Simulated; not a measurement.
# Calculated 17O nuclear quadrupole resonance for SiP₂O₇

Cell: a COD entry (perhaps calculated rather than measured), its atoms then relaxed with PBE in this cell.

```cif
data_SiP2O7
_symmetry_space_group_name_H-M 'Pa-3'
_symmetry_Int_Tables_number 205
_cell_length_a 7.4730
_cell_length_b 7.4730
_cell_length_c 7.4730
_cell_angle_alpha 90.000
_cell_angle_beta 90.000
_cell_angle_gamma 90.000
loop_
_atom_site_label
_atom_site_type_symbol
_atom_site_symmetry_multiplicity
_atom_site_Wyckoff_symbol
_atom_site_fract_x
_atom_site_fract_y
_atom_site_fract_z
Si Si 4 a 0.0000 0.0000 0.0000
P P 8 c 0.3758 0.3758 0.3758
O13 O 24 d 0.4374 0.1844 0.3756
O37 O 4 b 0.5000 0.5000 0.5000
```

One atom of each set is listed.

Method: Kohn–Sham DFT, PBE, plane waves and PAW, scalar-relativistic, 420 eV cutoff, Γ-centred 3×3×3 k-points, fixed occupations.

17O: I = 5/2, Q = -25.58 mb (year-2017 value). Static lattice, zero field.

Sites with a gradient: O13 (24 atoms; 1 P at 1.50 Å, 1 Si at 1.73 Å, angle 147°); O37 (4 atoms; 2 P at 1.61 Å, angle 180°).

(1) The simulated spectrum has lines at 1.19, 1.58, 2.20, 3.16 MHz. Sort them into the sets that belong together, and say which site each set most likely comes from.

Results:

(1) For I = 5/2 and η = 0 the lines are 3|C_Q|/20 and twice that; η pulls their ratio below 2. O13: 1.19, 2.20 MHz (|C_Q| = 7.42 MHz, η = 0.26). O37: 1.58, 3.16 MHz (|C_Q| = 10.5 MHz, η = 0.00).

The sites follow from the calculation. An axis of threefold or higher order runs through O37, so V_zz lies along it and η is zero. At O13 V_zz points along the shorter of its two bonds, to P (within 10°). Like point charges on the first shell alone (each adding as 1/d³) would give the same order.

Time and hardware: the run behind this (40 atoms in its input) needed 7.8 min of wall time on one thread of Arm Neoverse V1. The command was `dft run input.yaml --threads 1 --pin off --max-ram 3072MiB --backend cpu --events-out ev --progress --plain --runs-dir out`. The host was shared, so the time is rough. The program was a development build.
